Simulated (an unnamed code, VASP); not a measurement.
# GaP (GaP(110)) in two plane-wave programs, part 2 of 3

Wanted: the spread between two codes on one cell, functional and k mesh. The structure shown is the end of the VASP relaxation below.

VASP 6.6.1 and the unnamed code.

So far: The starting structure; VASP: relaxation, PBE.

## (3) the unnamed code: single point, PBE

Level of this step: the unnamed code beside VASP: Kohn-Sham DFT, plane waves, PBE (unnamed code).

The unnamed code runs on its default PAW (the set named soft_2) files.

The same cell, functional, mesh and smearing now go to the unnamed code, which takes its cutoff from its data sets.

input.yaml

```yaml
crystal:
  lattice:
    - [3.83480221, 0.0, 0.0]
    - [0.0, 5.4232293, 0.0]
    - [0.0, 0.0, 31.8371267]
  atoms:
    - { symbol: Ga, position: [0.0, 0.05614162, 0.26398237] }
    - { symbol: Ga, position: [0.5, 0.48119209, 0.3100274] }
    - { symbol: Ga, position: [0.0, 0.98795789, 0.37635522] }
    - { symbol: Ga, position: [0.5, 0.48735332, 0.43715625] }
    - { symbol: Ga, position: [0.0, 0.9897958, 0.5] }
    - { symbol: Ga, position: [0.5, 0.48735332, 0.56284375] }
    - { symbol: Ga, position: [0.0, 0.98795789, 0.62364478] }
    - { symbol: Ga, position: [0.5, 0.48119209, 0.6899726] }
    - { symbol: Ga, position: [0.0, 0.05614162, 0.73601763] }
    - { symbol: P, position: [0.0, 0.73807183, 0.31417187] }
    - { symbol: P, position: [0.5, 0.2704397, 0.24337073] }
    - { symbol: P, position: [0.0, 0.74238808, 0.43806786] }
    - { symbol: P, position: [0.5, 0.24426255, 0.37442592] }
    - { symbol: P, position: [0.0, 0.74238808, 0.56193214] }
    - { symbol: P, position: [0.5, 0.24459006, 0.5] }
    - { symbol: P, position: [0.0, 0.73807183, 0.68582813] }
    - { symbol: P, position: [0.5, 0.24426255, 0.62557408] }
    - { symbol: P, position: [0.5, 0.2704397, 0.75662927] }
hamiltonian:
  xc: pbe
  pseudopotentials: { kind: paw }
kpoints:
  mp_grid: { grid: [6, 5, 1] }
scf:
  occupations: { method: gaussian, width: 0.03 }
  n_extra_bands: 8
efield:
  axis: 3
  dipole_correction: true
  ramp_width: 0.04
output:
  forces: true
  eigenvalues: true
```

Command:

```console
> dft run input.yaml --threads 8 --pin off --max-ram 18432MiB --backend cpu --events-out ev --progress --plain --runs-dir out
```

Numbers of over 12 decimals in the logs are rounded to 6 here.

Output:

```text
scf.n_extra_bands = 8 over 81 filled bands (N_el = 162.0): the run solves 89 bands
Engine: dft, aarch64-unknown-linux-gnu
Pseudopotentials: kind: paw
Pseudopotential: Ga, paw, valence charge 13, recommended cutoff 420 eV (normal), Ga.paw
Pseudopotential: P, paw, valence charge 5, recommended cutoff 420 eV (normal), P.paw
Functional definition: PBE
  parameter kappa = 0.804
  parameter beta = 0.066725
  exchange = pbe_x(kappa = kappa, mu = beta*pi^2/3)
  correlation = pbe_c(beta = beta)
Crystal: 18 atoms, lattice volume = 662.117 Å³
Basis set: ecut = 420 eV, 12945 PW (Γ), exchange–correlation on 54×80×432 points (8 copies of the dense FFT grid, shifted against one another)
Bands: 89, of which v1, the nominal top of the filled ones, is band 81 counted from 1 (80 counted from 0)
Symmetry: 2 space group operations
k-points: 12 of 30 (time reversal used)
Non-local potential: Ga, projectors of the file, l = 0: 2, l = 1: 2, l = 2: 3, l = 3: 1
Non-local potential: P, projectors of the file, l = 0: 2, l = 1: 2, l = 2: 2
PAW form: soft (Blöchl's): semilocal exchange-correlation on the pseudo side does not see the compensation charge
PAW one-centre angular grid: Ga, 590 points (default); XC on 64 Gauss nodes
PAW one-centre angular grid: P, 110 points (default); XC on 64 Gauss nodes
Initial density: superposition of atomic densities (neutral atoms: chi_scale 0, normalization atom), corrected by the library's trained network
Initial wavefunctions: pseudopotential atomic-orbital guess
Functional: x = pbe(κ = 0.804, μ = 0.219515), c = pbe(β = 0.066725)
SCF iter   1: F=—  HF=-40853.956667 eV  |F-HF|=—  |Δ(HF+E_count)|=         —  Δρ=1.62e-3  dr2=6.94e-2  ethr=1.77e-3  p=0.000 e·Å  D=7.96e-14 V/Å  ΔV_dip=-0.00 eV  dr2_dipole=1.77e-8  V_vac-E_F(+/−)=4.60/4.60 eV  ⟨swp⟩=9.0  Hψ=5228  notcnv=0
efield: sawtooth ramp at fractional position 0.9800 (placed from the atoms, in the widest stretch of the axis that holds none; the zero of the levels goes with the place), width 0.0400; the density the first Hamiltonian is built on has a dipole p = 0.000 e·Å; the dipole correction subtracts the counter field D = 7.96e-14 V/Å, which shifts the + side's vacuum level by -0.00 eV against the − side's; the planar-averaged density in the ramp window peaks in size at 1.8e-5 e/Å³
preconditioner: auto → Resta (q_TF=auto, 2.158 Å⁻¹)  ε∞=3.1  [insulator: Δε(μ)=0.955 eV  Ē_g=12.720 eV  σ=0.030 eV  W_gap=1.00  n_scr=124 (ndim 8)  ℏωp=18.4 eV  f_vac=0.416  D(μ)=0.00/eV (n_scr^D=0)  ε∞_Penn≈3.1  vacuum switching on, ρ_ref=1.2e-2 e/Å³]
SCF iter   2: F=—  HF=-40853.938646 eV  |F-HF|=—  |Δ(HF+E_count)|=   1.80e-2  Δρ=1.02e-3  dr2=3.50e-2  ethr=4.29e-5  p=0.000 e·Å  D=1.90e-5 V/Å  ΔV_dip=-0.00 eV  dr2_dipole=5.37e-8  V_vac-E_F(+/−)=4.76/4.76 eV  ⟨swp⟩=3.6  Hψ=2423  notcnv=0  defer=23
SCF iter   3: F=—  HF=-40853.935370 eV  |F-HF|=—  |Δ(HF+E_count)|=   3.28e-3  Δρ=5.93e-4  dr2=2.92e-3  ethr=2.16e-5  p=0.000 e·Å  D=1.41e-7 V/Å  ΔV_dip=-0.00 eV  dr2_dipole=2.11e-9  V_vac-E_F(+/−)=4.66/4.66 eV  ⟨swp⟩=2.3  Hψ=1316  notcnv=0  defer=23
SCF iter   4: F=—  HF=-40853.936476 eV  |F-HF|=—  |Δ(HF+E_count)|=   1.11e-3  Δρ=2.64e-4  dr2=1.27e-3  ethr=1.80e-6  p=0.000 e·Å  D=1.10e-5 V/Å  ΔV_dip=-0.00 eV  dr2_dipole=3.64e-8  V_vac-E_F(+/−)=4.64/4.64 eV  ⟨swp⟩=2.1  Hψ=2001  notcnv=0  defer=23
SCF iter   5: F=—  HF=-40853.936262 eV  |F-HF|=—  |Δ(HF+E_count)|=   2.14e-4  Δρ=9.97e-5  dr2=1.11e-4  ethr=7.83e-7  p=-0.000 e·Å  D=-6.74e-6 V/Å  ΔV_dip=0.00 eV  dr2_dipole=8.92e-9  V_vac-E_F(+/−)=4.63/4.63 eV  ⟨swp⟩=2.0  Hψ=1921  notcnv=0  defer=23
SCF iter   6: F=—  HF=-40853.936296 eV  |F-HF|=—  |Δ(HF+E_count)|=   3.35e-5  Δρ=2.55e-5  dr2=1.29e-5  ethr=6.85e-8  p=0.000 e·Å  D=1.60e-5 V/Å  ΔV_dip=-0.00 eV  dr2_dipole=6.19e-8  V_vac-E_F(+/−)=4.64/4.64 eV  ⟨swp⟩=2.7  Hψ=2033  notcnv=0  defer=23
SCF iter   7: F=—  HF=-40853.936226 eV  |F-HF|=—  |Δ(HF+E_count)|=   7.04e-5  Δρ=1.86e-5  dr2=2.96e-6  ethr=7.99e-9  p=-0.000 e·Å  D=-3.50e-5 V/Å  ΔV_dip=0.00 eV  dr2_dipole=2.94e-7  V_vac-E_F(+/−)=4.64/4.63 eV  ⟨swp⟩=2.2  Hψ=2044  notcnv=0  defer=23
SCF iter   8: F=—  HF=-40853.936226 eV  |F-HF|=—  |Δ(HF+E_count)|=   1.14e-7  Δρ=4.65e-6  dr2=2.71e-7  ethr=1.83e-9  p=0.000 e·Å  D=2.35e-5 V/Å  ΔV_dip=-0.00 eV  dr2_dipole=1.45e-7  V_vac-E_F(+/−)=4.63/4.64 eV  ⟨swp⟩=2.0  Hψ=2017  notcnv=0  defer=23
SCF iter   9: F=—  HF=-40853.936226 eV  |F-HF|=—  |Δ(HF+E_count)|=   2.12e-7  Δρ=2.44e-6  dr2=2.07e-7  ethr=6.17e-11  p=-0.000 e·Å  D=-2.93e-5 V/Å  ΔV_dip=0.00 eV  dr2_dipole=1.98e-7  V_vac-E_F(+/−)=4.64/4.63 eV  ⟨swp⟩=12.9  Hψ=5452  notcnv=0
SCF iter  10: F=-40853.936226 eV  HF=-40853.936226 eV  |F-HF|=1.74e-8  |Δ(HF+E_count)|=   3.78e-9  Δρ=1.18e-6  dr2=2.13e-8  ethr=6.17e-11  p=-0.000 e·Å  D=-7.90e-6 V/Å  ΔV_dip=0.00 eV  dr2_dipole=1.43e-8  V_vac-E_F(+/−)=4.63/4.63 eV  ⟨swp⟩=3.0  Hψ=3448  notcnv=0
SCF 1 converged in 10 iterations: F = -40853.936226 eV  dr2 = 2.13e-8
  greatest PAW one-centre occupation: 0.995 electrons in one spin orbital (limit 2), on the Ga atom at site 0 (counted from 0), in its partial waves of l = 2
SCF converged after 10 iterations
Free energy (F): -40853.936226 eV
Harris-Foulkes:  -40853.936226 eV  (|F-HF|=1.74e-8)
Internal energy: -40853.936226 eV  (E = F + TS)
E sigma→0 (E₀):  -40853.936226 eV
Fermi energy:    2.134300 eV
Dipole field:    D = 0.000081 V/Å  (p = 0.000295 e·Å, saw-weighted, corrected)
Work function:   Φ+ = 4.6334 eV   Φ− = 4.6360 eV
Levels:          The Fermi level and band energies are counted from a zero that moves with the ramp; work functions are not
--- Per-component energies (eV) ---
  E_band       = -1406.087428
  E_kinetic    = 1665.186874
  E_local      = -141713.708605  (includes V_loc(G=0)·N_el)
  E_nonlocal   = 4127.794751
  E_hartree    = 69673.105425
  E_xc         = -1171.142747
  E_vxc        = -1063.038744  (∫ρ·V_xc dr)
  E_paw        = -23023.673907  (= ΣΔE_a)
  E_vpaw       = -3768.526321  (= ΣTr[D̂ρ^β])
  E_aug_tail   = -0.000926  (compensation charges beyond the density's cutoff)
  E_efield     = 0.000000  (sawtooth field / dipole correction)
  E_vefield    = 0.000000  (∫n·V_field dr)
  E_ewald      = 49588.502908
  E_smearing   = -0.000000  (= −TS)
  E_closure    = -0.000000  (closes the sum)
  Σ components = -40853.936226   (vs F -40853.936226, Δ=0.00e0)
--- Forces (eV/Å), atoms counted from 1 ---
  atom   1  Ga     0.00000000     0.02748958     0.02165315
  atom   2  Ga     0.00000000     0.05564221     0.02706358
  atom   3  Ga     0.00000000     0.01445622     0.00017368
  atom   4  Ga     0.00000000     0.01066015     0.01169483
  atom   5  Ga     0.00000000    -0.00620783     0.00003198
  atom   6  Ga     0.00000000     0.01066085    -0.01163107
  atom   7  Ga     0.00000000     0.01446015    -0.00011672
  atom   8  Ga     0.00000000     0.05565287    -0.02701793
  atom   9  Ga     0.00000000     0.02751704    -0.02164392
  atom  10  P      0.00000000     0.00646621    -0.03695212
  atom  11  P      0.00000000    -0.05636005     0.15233733
  atom  12  P      0.00000000    -0.02109528     0.01138252
  atom  13  P      0.00000000    -0.01723792     0.02722415
  atom  14  P      0.00000000    -0.02109515    -0.01146434
  atom  15  P      0.00000000    -0.03386376    -0.00004294
  atom  16  P      0.00000000     0.00645662     0.03688295
  atom  17  P      0.00000000    -0.01723930    -0.02731032
  atom  18  P      0.00000000    -0.05635019    -0.15236136
  max |Σ_I F_I| component: 9.65e-5 eV/Å
--- Band table (eV; the first three rows and the last of 12) ---
  k-point 0: bands = [... 77 lower, 1.2970, 1.3707, 1.5265, 1.6351, 3.1407, 3.3555, 3.5493, 3.5776, ... 4 higher]
  k-point 1: bands = [... 77 lower, 1.1220, 1.1808, 1.2236, 1.2497, 3.1783, 3.5093, 3.8221, 3.8388, ... 4 higher]
  k-point 2: bands = [... 77 lower, 0.6846, 0.7023, 0.7859, 0.8420, 3.1778, 3.3389, 3.6089, 3.7031, ... 4 higher]
  k-point 11: bands = [... 77 lower, 0.1453, 0.2863, 0.6700, 0.7248, 2.9406, 3.2607, 3.5851, 4.2758, ... 4 higher]
```

Wall time 32 s (8 threads of Arm Neoverse N1, shared host); peak memory 2.5 GiB; 4.2 min of CPU time.

## (4) Differences

Known differences besides the potentials themselves: the data sets hold 162 valence electrons in the unnamed code (default PAW (the set named soft_2) files) and 72 in VASP; the cutoff is 420 eV in the unnamed code and 320 eV in VASP (PREC = Normal, projectors in real space); VASP leaves aspherical gradient terms in its spheres out (LASPH is not set), the unnamed code keeps them. Total energies have different zeros and are not compared.

Compared:

```
              quantity  unnamed  VASP  difference
gap on the k mesh (eV)   0.998  1.012      -0.013
```

At this near-relaxed geometry the largest component of a force difference is 134 meV/Å. A gap on the mesh is an upper bound, since the band edges may lie between its points. VASP's last cycles still show a density residual of 5e-03, so its state may not be settled.

## (5) What the set-up changes

Further runs change the set-up of one program: the unnamed code's method, potentials or start, or VASP's data sets, cutoff or form of LDA. The table gives the unnamed code less VASP for each quantity, since a change that brings one quantity closer may part another.

```csv
run,r.m.s. force difference (meV/Å),gap on the k mesh (eV)
as above,33,-0.013
norm-conserving potentials (cutoff 1088 eV),30,-0.010
```

The further unnamed-code run took 1.9 min on 8 threads of Arm Neoverse N1, shared host.

## (6) VASP: band structure, PBE

Levels along a path test the potential and the projectors away from the mesh points.

INCAR

```
SYSTEM = GaP
PREC = Normal
ENCUT = 320
EDIFF = 1E-06
NELM = 120
ISMEAR = 0
SIGMA = 0.03
LREAL = Auto
ALGO = Fast
GGA = PE
NBANDS = 54
LORBIT = 11
LWAVE = .FALSE.
LCHARG = .TRUE.
KPAR = 2
IDIPOL = 3
LDIPOL = .TRUE.
DIPOL = 0.5 0.5 0.5
LVHAR = .TRUE.
LVACPOTAV = .TRUE.
NEDOS = 1500
```

POSCAR

```
GaP
1.0
    3.8348022126      0.0000000000      0.0000000000
    0.0000000000      5.4232292981      0.0000000000
    0.0000000000      0.0000000000     31.8371266968
Ga P
9 9
Direct
    0.0000000000      0.0561416216      0.2639823695
    0.5000000000      0.4811920866      0.3100273971
    0.0000000000      0.9879578890      0.3763552188
    0.5000000000      0.4873533203      0.4371562476
    0.0000000000      0.9897957965      0.5000000000
    0.5000000000      0.4873533203      0.5628437524
    0.0000000000      0.9879578890      0.6236447812
    0.5000000000      0.4811920866      0.6899726029
    0.0000000000      0.0561416216      0.7360176305
    0.0000000000      0.7380718288      0.3141718654
    0.5000000000      0.2704396954      0.2433707346
    0.0000000000      0.7423880832      0.4380678575
    0.5000000000      0.2442625456      0.3744259170
    0.0000000000      0.7423880832      0.5619321425
    0.5000000000      0.2445900627      0.5000000000
    0.0000000000      0.7380718288      0.6858281346
    0.5000000000      0.2442625456      0.6255740830
    0.5000000000      0.2704396954      0.7566292654
```

KPOINTS

```
Automatic mesh
0
Gamma
6 5 1
0 0 0
```

KPOINTS_OPT

```
Line mode
14
Line-mode
Reciprocal
  0.00000000   0.00000000   0.00000000 GAMMA
  0.50000000   0.00000000   0.00000000 X

  0.50000000   0.00000000   0.00000000 X
  0.50000000   0.50000000   0.00000000 S

  0.50000000   0.50000000   0.00000000 S
  0.00000000   0.50000000   0.00000000 Y

  0.00000000   0.50000000   0.00000000 Y
  0.00000000   0.00000000   0.00000000 GAMMA

  0.00000000   0.00000000   0.00000000 GAMMA
  0.50000000   0.50000000   0.00000000 S
```

PAW data sets: Ga and P (PBE family, release 64).

Command:

```console
> mpirun -np 4 vasp_std
```

Output:

```text
[banner, memory and clock lines left out]
running    4 mpi-ranks, on    1 nodes
[...]
LDA part: xc-table for (Slater+PW92), standard interpolation
 POSCAR, INCAR and KPOINTS ok, starting setup
[...]
entering main loop
       N       E                     dE             d eps       ncg     rms          rms(c)
DAV:   1     0.296668825378E+03    0.29667E+03   -0.19319E+04  1296   0.701E+02
DAV:   2    -0.481177107159E+02   -0.34479E+03   -0.33186E+03  1756   0.157E+02
DAV:   3    -0.815155031745E+02   -0.33398E+02   -0.32968E+02  1562   0.504E+01
DAV:   4    -0.827939330209E+02   -0.12784E+01   -0.12741E+01  1832   0.112E+01
[...]
RMM:  25    -0.798358827570E+02   -0.28132E-05   -0.44398E-07   923   0.163E-03    0.536E-04
RMM:  26    -0.798358850839E+02   -0.23269E-05   -0.39572E-07   963   0.147E-03    0.213E-03
RMM:  27    -0.798358858351E+02   -0.75125E-06   -0.44377E-08   595   0.832E-04
|                                                                             |
[...]
|     workfunction values.                                                    |
|                                                                             |

   1 F= -.79835886E+02 E0= -.79835886E+02  d E =-.176534E-11
 Start KPOINTS_OPT (optional k-point list driver)
k-point batch [1-12\70]
       N       E                     dE             ncg
DAV:   1    -0.283699346530E+03   -0.70665E+04     1296
DAV:   2    -0.424593650111E+04   -0.39622E+04     1692
DAV:   3    -0.464768024757E+04   -0.40174E+03     1584
DAV:   4    -0.466312940324E+04   -0.15449E+02     1856
[...]
DAV:   8    -0.466350776505E+04   -0.43589E-04     1776
DAV:   9    -0.466350776745E+04   -0.23993E-05     1408
DAV:  10    -0.466350776761E+04   -0.16431E-06     1056
[...]
k-point batch [61-70\70]
       N       E                     dE             ncg
DAV:   1    -0.199938519997E+03   -0.12842E+05     1080
DAV:   2    -0.344282586667E+04   -0.32429E+04     1474
DAV:   3    -0.373773671076E+04   -0.29491E+03     1304
DAV:   4    -0.374802651531E+04   -0.10290E+02     1512
[...]
DAV:   8    -0.374837089802E+04   -0.45329E-04     1552
DAV:   9    -0.374837089976E+04   -0.17404E-05     1136
DAV:  10    -0.374837089987E+04   -0.10725E-06      976
```

Parts of OUTCAR (step 6):

```text
  Total        6.7142654      4.4427043     -0.4830050      0.0000000      0.0000000      0.0000000
  in kB       16.2470413     10.7503646     -1.1687655      0.0000000      0.0000000      0.0000000
  external PRESSURE =       8.6095468 kB  Pullay stress =       0.0000000 kB

 POSITION                                       TOTAL-FORCE (eV/Angst)
 -----------------------------------------------------------------------------------
      0.00000      0.30447      8.40444        -0.000000      0.000762     -0.000508
      1.91740      2.60962      9.87038        -0.000000      0.000617      0.026287
      0.00000      5.35792     11.98207        -0.000000     -0.001670     -0.005306
      1.91740      2.64303     13.91780        -0.000000     -0.003717      0.002549
      0.00000      5.36789     15.91856        -0.000000     -0.010577      0.000000
      1.91740      2.64303     17.91933        -0.000000     -0.003717     -0.002549
      0.00000      5.35792     19.85506        -0.000000     -0.001670      0.005306
      1.91740      2.60962     21.96675        -0.000000      0.000617     -0.026287
      0.00000      0.30447     23.43269        -0.000000      0.000762      0.000508
      0.00000      4.00273     10.00233        -0.000000     -0.001023     -0.019569
      1.91740      1.46666      7.74822         0.000000      0.003754      0.019662
      0.00000      4.02614     13.94682        -0.000000     -0.005314      0.008334
      1.91740      1.32469     11.92065        -0.000000      0.015150      0.008253
      0.00000      4.02614     17.89030        -0.000000     -0.005314     -0.008334
[...]
-----------------------------------------------------------------------------------
    total drift:                               -0.000000      0.020933      0.000010

  FREE ENERGIE OF THE ION-ELECTRON SYSTEM (eV)
  ---------------------------------------------------
  free  energy   TOTEN  =       -79.8358858351 eV

  energy  without entropy=      -79.8358858351  energy(sigma->0) =      -79.83588584

[... 2 parts as in an earlier step ...]

[... 1 further part left out ...]
[key lines of the parts left out:]
E-fermi :  -0.3068
```

[end of part 2 of 3]

[Lines on the potential files, build, host, timing and source positions are cut from VASP's logs without a mark.]

[Logs are printed without paths, hosts, clocks, repeated set-up lines and the standing remarks that a program may print on its own settings, such as how far it seeks lower states.]

[Hosts, paths, dates, database ids (printed as entryN), source tags and the programs' standing remarks are cut or masked in the printed files.]
